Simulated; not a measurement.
# TaO2: one candidate of a structure search

Where does this trial cell of TaO2 go when cell and atoms are let free?

Program: an electronic-structure code. Level of theory: DFT PBE+D3(BJ), scalar-relativistic, plane waves, PAW. These are calculated values, not measurements.

**1. The system as given**

It takes space group R-3m (No. 166, trigonal). The conventional cell has a = 2.961 Å, b = 2.961 Å, c = 14.026 Å, α = 90.00°, β = 90.00°, γ = 120.00°. Ta (site symmetry -3m) is surrounded by 6 O at 2.10 Å. O (site symmetry 3m) has 3 Ta at 2.10 Å as nearest neighbours.

Structure file:

```
Ta O
1.0
     1.48050    0.85477    4.67532
    -1.48050    0.85477    4.67532
     0.00000   -1.70953    4.67532
Ta O
1 2
Direct
  0.50000 0.50000 0.50000
  0.74638 0.74638 0.74638
  0.25362 0.25362 0.25362
```

Recipe of the guess: close-packed anion layers stacked AB|C, with sites between them filled layer by layer (R-3m, No. 166). Its size is a rough estimate.

**2. The guess as it stands, on a coarse mesh**

The input, input.yaml:

```yaml
crystal:
  lattice:
    - [1.4805, 0.85476707, 4.67532442]
    - [-1.4805, 0.85476707, 4.67532442]
    - [0.0, -1.70953415, 4.67532442]
  atoms:
    - { symbol: Ta, position: [0.5, 0.5, 0.5] }
    - { symbol: O, position: [0.74637835, 0.74637835, 0.74637835] }
    - { symbol: O, position: [0.25362165, 0.25362165, 0.25362165] }
basis:
  ecutwfc: 420
kpoints:
  mp_grid: { grid: [6, 6, 6] }
hamiltonian:
  xc: pbe
  dispersion: d3bj
scf:
  occupations: { method: gaussian, width: 0.1 }
  lower_state_search: "off"
output:
  forces: true
  stress: true
  eigenvalues: true
```

Run with:

```console
$ dft run input.yaml --threads 1 --pin off --max-ram 2048MiB --backend cpu --events-out ev --progress --plain --runs-dir out
```

Log (excerpt; [...] marks lines left out):

```text
[...]
SCF converged after 7 iterations
Free energy (F): -11069.548754 eV
[...]
E sigma→0 (E₀):  -11069.543750 eV
Entropy (-TS):   -0.010009 eV (-3.336 meV/atom)
Fermi energy:    13.014180 eV
[...]
--- Forces (eV/Å), atoms counted from 1 ---
  atom   1  Ta     0.00000000     0.00000000     0.00000000
  atom   2  O     -0.00000000    -0.00000000     1.52766447
  atom   3  O      0.00000000     0.00000000    -1.52766447
[...]
--- Stress (GPa, compression-positive) ---
        3.379084       0.000000       0.000000
        0.000000       3.379084       0.000000
        0.000000       0.000000     -13.443674
  P = ⅓ Tr σ = -2.2285 GPa (-22.285 kbar)
--- Band table (eV; the first three rows and the last of 32) ---
  k-point 0: bands = ["-56.5846", "-23.1629", "-22.7509", "-22.7509", "-7.8380", "-5.8688", "4.6226", "6.6381", "6.6381", "9.5988", "9.5988", "9.8705", "13.4471", "13.4471", "14.1659", "16.1395", "18.0304"]
[...]
```

Wall time 2.3 s (1 thread of Arm Neoverse N1, shared host); peak memory 0.28 GiB.

From the probe: pressure -2.2 GPa, largest force 1.53 eV/Å, gap on this mesh none (metal). A cheap, loose relaxation comes first.

**3. Coarse relaxation**

input.yaml, as its differences from that of step 2:

```diff
@@ -23 +23,6 @@
   eigenvalues: true
+relax:
+  adjacent_minimum: "off"
+  f_tol: 0.04
+  max_steps: 70
+  cell: { stress_tol: 0.4 }
```

Run with:

```console
$ dft run input.yaml --threads 1 --pin off --max-ram 2048MiB --backend cpu --events-out ev --progress --plain --runs-dir out
```

Log:

```text
Warning: RAYON_NUM_THREADS=1 ignored (pool sized by the plan → 1); use --threads N
basis.fft_grid_basis auto: the FFT boxes are laid along the combinations [[1, 0, -1], [0, 1, -1], [0, 0, 1]] of the cell's own vectors, 2.961, 2.961 and 4.978 Å long. The dense box has 20×20×36 points. Along the cell's own vectors, as sized, it would have 36×36×36, 3.24 times as many. Of the 12 symmetry operations that the crystal satisfies within crystal.symmetry.tolerance (time reversal apart; of a slab, those that keep its plane) the dense box along the cell's own vectors carries 12, and the one as laid loses 8 of those. basis.fft_grid_basis: typed keeps the cell's own vectors: state it where this run's energies or levels are differenced outside the engine with another run's, or held beside a run that keeps those vectors.
Engine: dft, aarch64-unknown-linux-gnu
Pseudopotentials: kind: paw
Pseudopotential: Ta, paw, valence charge 13, recommended cutoff 420 eV (normal), Ta.paw
Pseudopotential: O, paw, valence charge 6, recommended cutoff 420 eV (normal), O.paw
Functional definition: PBE
  parameter kappa = 0.804
  parameter beta = 0.06672455060314922
  exchange = pbe_x(kappa = kappa, mu = beta*pi^2/3)
  correlation = pbe_c(beta = beta)
Crystal: 3 atoms, lattice volume = 35.499 Å³
Basis set: ecut = 420 eV, 675 PW (Γ), FFT grids on a1−a3, a2−a3, a3, exchange–correlation on 40×40×72 points (8 copies of the dense FFT grid, shifted against one another)
Bands: 17, of which v1, the nominal top of the filled ones, is band 13 counted from 1 (12 counted from 0)
Symmetry: 12 space group operations
Space group: R-3m (ITA 166), of the structure as read, at distance tolerance 3.3e-5 Å
k-points: 32 of 216
Non-local potential: Ta, projectors of the file, l = 0: 3, l = 1: 2, l = 2: 2, l = 3: 1
Non-local potential: O, projectors of the file, l = 0: 2, l = 1: 2, l = 2: 1
PAW form: soft (Blöchl's): semilocal exchange-correlation on the pseudo side does not see the compensation charge
PAW one-centre angular grid: Ta, 590 points (default); XC on 64 Gauss nodes
PAW one-centre angular grid: O, 110 points (default); XC on 64 Gauss nodes
Initial density: superposition of atomic densities (neutral atoms: chi_scale 0, normalization atom), corrected by the library's trained network
Initial wavefunctions: pseudopotential atomic-orbital guess
Functional: x = pbe(κ = 0.804, μ = 0.2195149727645171), c = pbe(β = 0.06672455060314922)
SCF iter   1: F=—  HF=-11069.554615 eV  |F-HF|=—  |Δ(HF+E_count)|=         —  Δρ=1.02e-2  dr2=3.70e-2  ethr=1.77e-3  ⟨swp⟩=6.0  Hψ=2946  notcnv=0
preconditioner: auto → LDOS  [metal: Δε(μ)=0.033 eV  Ē_g=11.963 eV  σ=0.100 eV  W_gap=0.18  n_scr=8 (ndim 8)  ℏωp=25.7 eV  f_vac=0.043  D(μ)=1.91/eV (n_scr^D=22)  β→1.0]
SCF iter   2: F=—  HF=-11069.549878 eV  |F-HF|=—  |Δ(HF+E_count)|=   4.74e-3  Δρ=4.11e-3  dr2=3.32e-3  ethr=1.48e-4  ⟨swp⟩=2.5  Hψ=1133  notcnv=0  defer=3
SCF iter   3: F=—  HF=-11069.548885 eV  |F-HF|=—  |Δ(HF+E_count)|=   9.93e-4  Δρ=1.48e-3  dr2=7.64e-4  ethr=1.33e-5  ⟨swp⟩=2.0  Hψ=790  notcnv=0  defer=3
SCF iter   4: F=—  HF=-11069.548767 eV  |F-HF|=—  |Δ(HF+E_count)|=   1.18e-4  Δρ=5.81e-4  dr2=1.27e-4  ethr=3.06e-6  ⟨swp⟩=2.0  Hψ=738  notcnv=0  defer=3
SCF iter   5: F=—  HF=-11069.548744 eV  |F-HF|=—  |Δ(HF+E_count)|=   2.27e-5  Δρ=1.22e-4  dr2=5.68e-6  ethr=5.06e-7  ⟨swp⟩=2.2  Hψ=702  notcnv=0  defer=3
SCF iter   6: F=—  HF=-11069.548754 eV  |F-HF|=—  |Δ(HF+E_count)|=   1.02e-5  Δρ=1.12e-5  dr2=4.61e-8  ethr=4.00e-10  ⟨swp⟩=5.2  Hψ=2793  notcnv=0
SCF iter   7: F=-11069.548754 eV  HF=-11069.548754 eV  |F-HF|=6.00e-11  |Δ(HF+E_count)|=   2.23e-9  Δρ=1.67e-6  dr2=6.58e-10  ethr=1.84e-10  ⟨swp⟩=2.8  Hψ=2031  notcnv=0
SCF 1 converged in 7 iterations: F = -11069.548754 eV  dr2 = 6.58e-10
relax step   1: F+E_penalty+E_count = -11069.54875429 eV  Δ(F+E_penalty+E_count) = +0.000e0 eV  max|allowed force component| = 1.528e0 eV/Å  Δτ_max = 0.0000 Å  P = -2.229 GPa  Ω = 35.499 Å³  (7 SCF iters, dr2 threshold 1.00e-7 eV, accepted)
Crystal: 3 atoms, lattice volume = 38.845 Å³
Basis set: ecut = 420 eV, 741 PW (Γ), FFT grids on a1−a3, a2−a3, a3, exchange–correlation on 40×40×72 points (8 copies of the dense FFT grid, shifted against one another)
Initial density: handed on by an earlier stage of this run
Initial wavefunctions: those handed on with the density
iter 1 solved again at ethr=9.56e-4 eV; its pass at ethr=3.10e-3 eV (dr2=2.39e-1 eV) is discarded
SCF iter   1: F=—  HF=-11069.735666 eV  |F-HF|=—  |Δ(HF+E_count)|=         —  Δρ=2.59e-2  dr2=2.39e-1  ethr=9.56e-4  ⟨swp⟩=1.0  Hψ=3729  notcnv=0
preconditioner: auto → LDOS  [metal: Δε(μ)=0.030 eV  Ē_g=12.265 eV  σ=0.100 eV  W_gap=0.17  n_scr=14 (ndim 8)  ℏωp=24.6 eV  f_vac=0.101  D(μ)=2.76/eV (n_scr^D=28)  β→1.0]
SCF iter   2: F=—  HF=-11069.686058 eV  |F-HF|=—  |Δ(HF+E_count)|=   4.96e-2  Δρ=8.10e-3  dr2=1.56e-2  ethr=9.56e-4  ⟨swp⟩=2.1  Hψ=899  notcnv=0
SCF iter   3: F=—  HF=-11069.683396 eV  |F-HF|=—  |Δ(HF+E_count)|=   2.66e-3  Δρ=2.94e-3  dr2=4.51e-3  ethr=6.25e-5  ⟨swp⟩=2.1  Hψ=898  notcnv=0
SCF iter   4: F=—  HF=-11069.682917 eV  |F-HF|=—  |Δ(HF+E_count)|=   4.79e-4  Δρ=1.68e-3  dr2=1.25e-3  ethr=1.81e-5  ⟨swp⟩=1.0  Hψ=544  notcnv=0
SCF iter   5: F=—  HF=-11069.682673 eV  |F-HF|=—  |Δ(HF+E_count)|=   2.45e-4  Δρ=3.19e-4  dr2=5.27e-5  ethr=4.98e-6  ⟨swp⟩=2.3  Hψ=737  notcnv=0
SCF iter   6: F=—  HF=-11069.682667 eV  |F-HF|=—  |Δ(HF+E_count)|=   5.18e-6  Δρ=5.79e-5  dr2=1.20e-6  ethr=2.11e-7  ⟨swp⟩=2.0  Hψ=755  notcnv=0
SCF iter   7: F=-11069.682668 eV  HF=-11069.682668 eV  |F-HF|=1.26e-8  |Δ(HF+E_count)|=   1.52e-7  Δρ=1.17e-5  dr2=3.94e-8  ethr=1.20e-9  ⟨swp⟩=6.9  Hψ=2664  notcnv=0
SCF 2 converged in 7 iterations: F = -11069.682668 eV  dr2 = 3.94e-8
relax step   2: F+E_penalty+E_count = -11069.68266765 eV  Δ(F+E_penalty+E_count) = -1.339e-1 eV  max|allowed force component| = 1.798e-1 eV/Å  Δτ_max = 0.1546 Å  P = -4.386 GPa  Ω = 38.845 Å³  energy of the carried Pulay correction = -1.410e-2 eV  (7 SCF iters, dr2 threshold 3.00e-7 eV, accepted)
Crystal: 3 atoms, lattice volume = 36.723 Å³
Basis set: ecut = 420 eV, 699 PW (Γ), FFT grids on a1−a3, a2−a3, a3, exchange–correlation on 40×40×72 points (8 copies of the dense FFT grid, shifted against one another)
iter 1 solved again at ethr=5.97e-5 eV; its pass at ethr=3.10e-3 eV (dr2=1.49e-2 eV) is discarded
SCF iter   1: F=—  HF=-11069.733136 eV  |F-HF|=—  |Δ(HF+E_count)|=         —  Δρ=6.03e-3  dr2=1.49e-2  ethr=5.97e-5  ⟨swp⟩=1.0  Hψ=3540  notcnv=0
preconditioner: auto → LDOS  [metal: Δε(μ)=0.030 eV  Ē_g=12.248 eV  σ=0.100 eV  W_gap=0.17  n_scr=14 (ndim 8)  ℏωp=25.3 eV  f_vac=0.050  D(μ)=2.55/eV (n_scr^D=28)  β→1.0]
SCF iter   2: F=—  HF=-11069.730420 eV  |F-HF|=—  |Δ(HF+E_count)|=   2.72e-3  Δρ=2.03e-3  dr2=1.14e-3  ethr=5.96e-5  ⟨swp⟩=2.0  Hψ=774  notcnv=0
SCF iter   3: F=—  HF=-11069.730433 eV  |F-HF|=—  |Δ(HF+E_count)|=   1.23e-5  Δρ=8.47e-4  dr2=2.72e-4  ethr=4.56e-6  ⟨swp⟩=2.0  Hψ=803  notcnv=0
SCF iter   4: F=—  HF=-11069.730389 eV  |F-HF|=—  |Δ(HF+E_count)|=   4.41e-5  Δρ=2.81e-4  dr2=3.10e-5  ethr=1.09e-6  ⟨swp⟩=2.0  Hψ=749  notcnv=0
SCF iter   5: F=—  HF=-11069.730386 eV  |F-HF|=—  |Δ(HF+E_count)|=   2.18e-6  Δρ=6.21e-5  dr2=7.35e-7  ethr=1.24e-7  ⟨swp⟩=2.1  Hψ=758  notcnv=0
SCF iter   6: F=-11069.730386 eV  HF=-11069.730386 eV  |F-HF|=8.29e-10  |Δ(HF+E_count)|=   3.74e-8  Δρ=1.17e-5  dr2=2.83e-8  ethr=1.20e-9  ⟨swp⟩=6.8  Hψ=2681  notcnv=0
SCF 3 converged in 6 iterations: F = -11069.730386 eV  dr2 = 2.83e-8
relax step   3: F+E_penalty+E_count = -11069.73038637 eV  Δ(F+E_penalty+E_count) = -4.772e-2 eV  max|allowed force component| = 1.683e-1 eV/Å  Δτ_max = 0.0529 Å  P = +1.082 GPa  Ω = 36.723 Å³  energy of the carried Pulay correction = -5.310e-3 eV  (6 SCF iters, dr2 threshold 3.00e-7 eV, accepted)
Crystal: 3 atoms, lattice volume = 36.751 Å³
Basis set: ecut = 420 eV, 711 PW (Γ), FFT grids on a1−a3, a2−a3, a3, exchange–correlation on 40×40×72 points (8 copies of the dense FFT grid, shifted against one another)
iter 1 solved again at ethr=2.11e-6 eV; its pass at ethr=3.10e-3 eV (dr2=5.28e-4 eV) is discarded
SCF iter   1: F=—  HF=-11069.732036 eV  |F-HF|=—  |Δ(HF+E_count)|=         —  Δρ=1.48e-3  dr2=5.28e-4  ethr=2.11e-6  ⟨swp⟩=2.5  Hψ=3134  notcnv=0
preconditioner: auto → LDOS  [metal: Δε(μ)=0.024 eV  Ē_g=12.260 eV  σ=0.100 eV  W_gap=0.14  n_scr=14 (ndim 8)  ℏωp=25.3 eV  f_vac=0.061  D(μ)=2.36/eV (n_scr^D=28)  β→1.0]
SCF iter   2: F=—  HF=-11069.731936 eV  |F-HF|=—  |Δ(HF+E_count)|=   9.98e-5  Δρ=6.21e-4  dr2=6.19e-5  ethr=2.11e-6  ⟨swp⟩=2.0  Hψ=806  notcnv=0
SCF iter   3: F=—  HF=-11069.731940 eV  |F-HF|=—  |Δ(HF+E_count)|=   4.51e-6  Δρ=1.03e-4  dr2=3.74e-6  ethr=2.48e-7  ⟨swp⟩=2.0  Hψ=808  notcnv=0
SCF iter   4: F=—  HF=-11069.731940 eV  |F-HF|=—  |Δ(HF+E_count)|=   3.14e-7  Δρ=2.90e-5  dr2=3.20e-7  ethr=1.49e-8  ⟨swp⟩=2.1  Hψ=761  notcnv=0
SCF iter   5: F=-11069.731940 eV  HF=-11069.731940 eV  |F-HF|=9.83e-9  |Δ(HF+E_count)|=   6.29e-8  Δρ=7.15e-6  dr2=1.83e-8  ethr=1.20e-9  ⟨swp⟩=5.2  Hψ=2175  notcnv=0
SCF 4 converged in 5 iterations: F = -11069.731940 eV  dr2 = 1.83e-8
relax step   4: F+E_penalty+E_count = -11069.73193991 eV  Δ(F+E_penalty+E_count) = -1.554e-3 eV  max|allowed force component| = 2.217e-2 eV/Å  Δτ_max = 0.0066 Å  P = +0.184 GPa  Ω = 36.751 Å³  energy of the carried Pulay correction = -5.429e-3 eV  (5 SCF iters, dr2 threshold 3.00e-7 eV, accepted)
Basis set: ecut = 420 eV, 711 PW (Γ), FFT grids on a1−a3, a2−a3, a3, exchange–correlation on 48×48×72 points (8 copies of the dense FFT grid, shifted against one another)
Initial wavefunctions: pseudopotential atomic-orbital guess (no wavefunctions were taken with the density)
iter 1 solved again at ethr=8.69e-8 eV; its pass at ethr=3.10e-3 eV (dr2=2.17e-5 eV) is discarded
SCF iter   1: F=—  HF=-11069.740645 eV  |F-HF|=—  |Δ(HF+E_count)|=         —  Δρ=6.13e-4  dr2=1.62e-5  ethr=8.69e-8  ⟨swp⟩=3.1  Hψ=4382  notcnv=0
preconditioner: auto → LDOS  [metal: Δε(μ)=0.024 eV  Ē_g=12.266 eV  σ=0.100 eV  W_gap=0.14  n_scr=14 (ndim 8)  ℏωp=25.3 eV  f_vac=0.058  D(μ)=2.35/eV (n_scr^D=28)  β→1.0]
SCF iter   2: F=—  HF=-11069.740930 eV  |F-HF|=—  |Δ(HF+E_count)|=   2.85e-4  Δρ=1.59e-4  dr2=5.24e-6  ethr=6.46e-8  ⟨swp⟩=2.0  Hψ=819  notcnv=0
SCF iter   3: F=—  HF=-11069.740931 eV  |F-HF|=—  |Δ(HF+E_count)|=   5.10e-7  Δρ=2.67e-5  dr2=1.03e-7  ethr=2.10e-8  ⟨swp⟩=2.0  Hψ=785  notcnv=0
SCF iter   4: F=—  HF=-11069.740930 eV  |F-HF|=—  |Δ(HF+E_count)|=   5.51e-7  Δρ=5.70e-6  dr2=1.09e-8  ethr=4.11e-10  ⟨swp⟩=2.0  Hψ=803  notcnv=0
SCF iter   5: F=-11069.740930 eV  HF=-11069.740930 eV  |F-HF|=1.25e-9  |Δ(HF+E_count)|=   1.24e-9  Δρ=2.11e-6  dr2=1.65e-9  ethr=7.68e-12  ⟨swp⟩=5.7  Hψ=2237  notcnv=0
SCF 5 converged in 5 iterations: F = -11069.740930 eV  dr2 = 1.65e-9
relax step   5: F+E_penalty+E_count = -11069.74093032 eV  Δ(F+E_penalty+E_count) = -8.990e-3 eV  max|allowed force component| = 2.372e-2 eV/Å  Δτ_max = 0.0000 Å  P = +0.572 GPa  Ω = 36.751 Å³  stress off target by 7.00e-1 GPa  SCF on the basis re-selected at this cell (its energy is not comparable with the rows above)  (5 SCF iters)
basis re-selected at this cell: Δ(F+E_penalty+E_count) = -8.990e-3 eV, ΔP = +0.388 GPa vs the last step (what re-selecting the basis moved, of the pressure what is left beyond the Pulay correction that the steps carried, after the strain that the cell walked since its last selection, with what the two solves' SCF thresholds leave and, on support functions, any second-order correction that the steps lacked; it is no measure of the basis error at this ecutwfc). The dense FFT grid was sized anew with the basis: this SCF ran on 24×24×36 points, the steps before it on 20×20×36, so part of this shift can come from that change (see relax.cell in the input reference). This SCF's stress stands 7.00e-1 GPa from its target on what of the cell is left free (relax.cell.stress_tol is 4.00e-1 GPa) and its largest allowed force component is 2.37e-2 eV/Å (relax.f_tol is 4.00e-2 eV/Å): not within both, so this SCF does not close the relaxation
Crystal: 3 atoms, lattice volume = 36.874 Å³
iter 1 solved again at ethr=3.71e-7 eV; its pass at ethr=3.10e-3 eV (dr2=9.27e-5 eV) is discarded
SCF iter   1: F=—  HF=-11069.740618 eV  |F-HF|=—  |Δ(HF+E_count)|=         —  Δρ=3.12e-4  dr2=7.33e-5  ethr=3.71e-7  ⟨swp⟩=2.0  Hψ=3061  notcnv=0
preconditioner: auto → LDOS  [metal: Δε(μ)=0.023 eV  Ē_g=12.247 eV  σ=0.100 eV  W_gap=0.13  n_scr=14 (ndim 8)  ℏωp=25.2 eV  f_vac=0.060  D(μ)=2.37/eV (n_scr^D=28)  β→1.0]
SCF iter   2: F=—  HF=-11069.740592 eV  |F-HF|=—  |Δ(HF+E_count)|=   2.60e-5  Δρ=2.09e-4  dr2=1.15e-5  ethr=2.93e-7  ⟨swp⟩=2.1  Hψ=783  notcnv=0
SCF iter   3: F=—  HF=-11069.740591 eV  |F-HF|=—  |Δ(HF+E_count)|=   1.00e-6  Δρ=6.45e-5  dr2=1.52e-6  ethr=4.60e-8  ⟨swp⟩=2.0  Hψ=775  notcnv=0
SCF iter   4: F=—  HF=-11069.740590 eV  |F-HF|=—  |Δ(HF+E_count)|=   2.02e-7  Δρ=2.15e-5  dr2=3.39e-7  ethr=1.20e-9  ⟨swp⟩=6.0  Hψ=2451  notcnv=0
SCF iter   5: F=-11069.740590 eV  HF=-11069.740590 eV  |F-HF|=6.98e-9  |Δ(HF+E_count)|=   7.52e-8  Δρ=4.13e-6  dr2=9.64e-9  ethr=1.20e-9  ⟨swp⟩=5.0  Hψ=1872  notcnv=0
SCF 6 converged in 5 iterations: F = -11069.740590 eV  dr2 = 9.64e-9
relax step   6: F+E_penalty+E_count = -11069.74059033 eV  Δ(F+E_penalty+E_count) = +3.400e-4 eV  max|allowed force component| = 1.408e-3 eV/Å  Δτ_max = 0.0018 Å  P = +0.009 GPa  Ω = 36.874 Å³  energy of the carried Pulay correction = -5.305e-4 eV  (5 SCF iters, dr2 threshold 3.00e-7 eV, accepted)
iter 1 solved again at ethr=2.36e-8 eV; its pass at ethr=3.10e-3 eV (dr2=5.89e-6 eV) is discarded
SCF iter   1: F=—  HF=-11069.741191 eV  |F-HF|=—  |Δ(HF+E_count)|=         —  Δρ=5.32e-5  dr2=9.37e-8  ethr=2.36e-8  ⟨swp⟩=4.1  Hψ=4640  notcnv=0
preconditioner: auto → LDOS  [metal: Δε(μ)=0.023 eV  Ē_g=12.244 eV  σ=0.100 eV  W_gap=0.13  n_scr=14 (ndim 8)  ℏωp=25.2 eV  f_vac=0.059  D(μ)=2.38/eV (n_scr^D=28)  β→1.0]
SCF iter   2: F=—  HF=-11069.741195 eV  |F-HF|=—  |Δ(HF+E_count)|=   4.39e-6  Δρ=1.18e-5  dr2=2.70e-8  ethr=3.75e-10  ⟨swp⟩=2.0  Hψ=819  notcnv=0
SCF iter   3: F=-11069.741195 eV  HF=-11069.741195 eV  |F-HF|=3.24e-9  |Δ(HF+E_count)|=   1.09e-8  Δρ=2.34e-6  dr2=8.46e-10  ethr=7.68e-12  ⟨swp⟩=5.1  Hψ=2794  notcnv=0
SCF 7 converged in 3 iterations: F = -11069.741195 eV  dr2 = 8.46e-10
relax step   7: F+E_penalty+E_count = -11069.74119527 eV  Δ(F+E_penalty+E_count) = -6.049e-4 eV  max|allowed force component| = 1.385e-3 eV/Å  Δτ_max = 0.0000 Å  P = +0.018 GPa  Ω = 36.874 Å³  stress off target by 2.64e-2 GPa  SCF on the basis re-selected at this cell (its energy is not comparable with the rows above)  (3 SCF iters)
basis re-selected at this cell: Δ(F+E_penalty+E_count) = -6.049e-4 eV, ΔP = +0.009 GPa vs the last step (what re-selecting the basis moved, of the pressure what is left beyond the Pulay correction that the steps carried, after the strain that the cell walked since its last selection, with what the two solves' SCF thresholds leave and, on support functions, any second-order correction that the steps lacked; it is no measure of the basis error at this ecutwfc). This SCF's stress stands 2.64e-2 GPa from its target on what of the cell is left free (relax.cell.stress_tol is 4.00e-1 GPa) and its largest allowed force component is 1.38e-3 eV/Å (relax.f_tol is 4.00e-2 eV/Å): within both
SCF converged after 3 iterations
Free energy (F): -11069.741195 eV
Harris-Foulkes:  -11069.741195 eV  (|F-HF|=3.24e-9)
Internal energy: -11069.729292 eV  (E = F + TS)
E sigma→0 (E₀):  -11069.735244 eV
Entropy (-TS):   -0.011904 eV (-3.968 meV/atom)
Fermi energy:    12.945899 eV
--- Per-component energies (eV) ---
  E_band       = -190.922463
  E_kinetic    = 716.142670
  E_local      = -1610.343822  (includes V_loc(G=0)·N_el)
  E_nonlocal   = 109.896655
  E_hartree    = 584.707982
  E_xc         = -365.764930
  E_vxc        = -391.968061  (∫ρ·V_xc dr)
  E_paw        = -8712.554857  (= ΣΔE_a)
  E_vpaw       = -184.070647  (= ΣTr[D̂ρ^β])
  E_aug_tail   = 0.005110  (compensation charges beyond the density's cutoff)
  E_ewald      = -1791.119042
  E_disp       = -0.699058  (pairwise vdW)
  E_smearing   = -0.011904  (= −TS)
  E_closure    = 0.000000  (closes the sum)
  Σ components = -11069.741195   (vs F -11069.741195, Δ=0.00e0)
--- Forces (eV/Å), atoms counted from 1 ---
  atom   1  Ta    -0.00000000     0.00000000    -0.00000000
  atom   2  O     -0.00000000     0.00000000    -0.00138497
  atom   3  O      0.00000000    -0.00000000     0.00138497
  max |Σ_I F_I| component: 1.16e-18 eV/Å
--- Stress (GPa, compression-positive) ---
        0.026390       0.000000       0.000000
        0.000000       0.026390       0.000000
        0.000000       0.000000       0.000657
  P = ⅓ Tr σ = 0.0178 GPa (0.178 kbar)
--- Band table (eV; the first three rows and the last of 32) ---
  k-point 0: bands = ["-57.0265", "-23.5954", "-23.3017", "-23.3017", "-8.5199", "-6.4401", "4.3565", "5.4036", "5.4036", "8.7767", "8.7767", "9.1721", "13.0083", "13.0083", "14.8840", "15.4190", "18.2509"]
  k-point 1: bands = ["-57.0141", "-23.5525", "-23.5218", "-23.3460", "-8.1044", "-6.7099", "4.8265", "5.5829", "5.7014", "7.4785", "8.3508", "9.0904", "12.9858", "13.7228", "14.8994", "16.4711", "17.9754"]
  k-point 2: bands = ["-56.9893", "-23.9485", "-23.4513", "-23.4330", "-7.6432", "-6.8156", "4.9632", "5.9683", "6.0324", "6.7710", "8.0998", "8.4487", "12.8022", "14.9226", "15.0891", "17.2661", "18.7064"]
  k-point 31: bands = ["-57.0265", "-23.6013", "-23.3019", "-23.3019", "-8.2746", "-6.7605", "5.4724", "5.4724", "5.5819", "7.4209", "8.6445", "8.6445", "13.0679", "13.0679", "14.2969", "17.3415", "18.2058"]
--- Relaxed structure (5 steps of the walk, 5 accepted, 2 SCFs on fresh bases) ---
  F+E_penalty+E_count = -11069.74119527 eV   max|allowed force component| = 1.385e-3 eV/Å   (the final SCF, on the basis selected at the relaxed cell)
  cell:  # Å, volume = 36.8743 Å³
    - [1.526689245696058, 0.8814344453434737, 4.567003093026783]
    - [-1.526689245696058, 0.8814344453434737, 4.567003093026783]
    - [-5.704417693621245e-33, -1.762868895571104, 4.567003092084138]
  atoms:
    - { symbol: Ta, position: [0.5, 0.5, 0.5] }
    - { symbol: O, position: [0.7532840828691012, 0.7532840828691012, 0.7532840828691011] }
    - { symbol: O, position: [0.2467159171308989, 0.2467159171308989, 0.24671591713089888] }
```

Wall time 16 s (1 thread of Arm Neoverse N1, shared host); peak memory 0.31 GiB.

Step by step:

| step | E - E(step 1) (eV/cell) | largest force component (eV/Å) | pressure (GPa) | volume (Å³) |
| --- | --- | --- | --- | --- |
| 1 | 0.0000 | 1.5277 | -2.23 | 35.50 |
| 2 | -0.1339 | 0.1798 | -4.39 | 38.84 |
| 3 | -0.1816 | 0.1683 | 1.08 | 36.72 |
| 4 | -0.1832 | 0.0222 | 0.18 | 36.75 |
| 5 | -0.1922 | 0.0237 | 0.57 | 36.75 |
| 6 | -0.1918 | 0.0014 | 0.01 | 36.87 |
| 7 | -0.1924 | 0.0014 | 0.02 | 36.87 |

Step 1 is the start. Steps 5, 7 each repeat the geometry before them on a plane-wave basis chosen anew, so the energy can jump there without any move.

Lengths and angles in the start's conventional setting:

|  | before | after | change |
| --- | --- | --- | --- |
| a (Å) | 2.961 | 3.053 | +3.1 % |
| b (Å) | 2.961 | 3.053 | +3.1 % |
| c (Å) | 14.026 | 13.701 | -2.3 % |
| volume (Å³/atom) | 11.83 | 12.29 | +3.9 % |
| shortest distance (Å) | 2.100 | 2.076 | -1.1 % |
| space group (0.01 Å) | R-3m | R-3m | same |

The run keeps the 12 symmetry operations of the start, so it could not have lowered the symmetry.

[end of part 1 of 2]
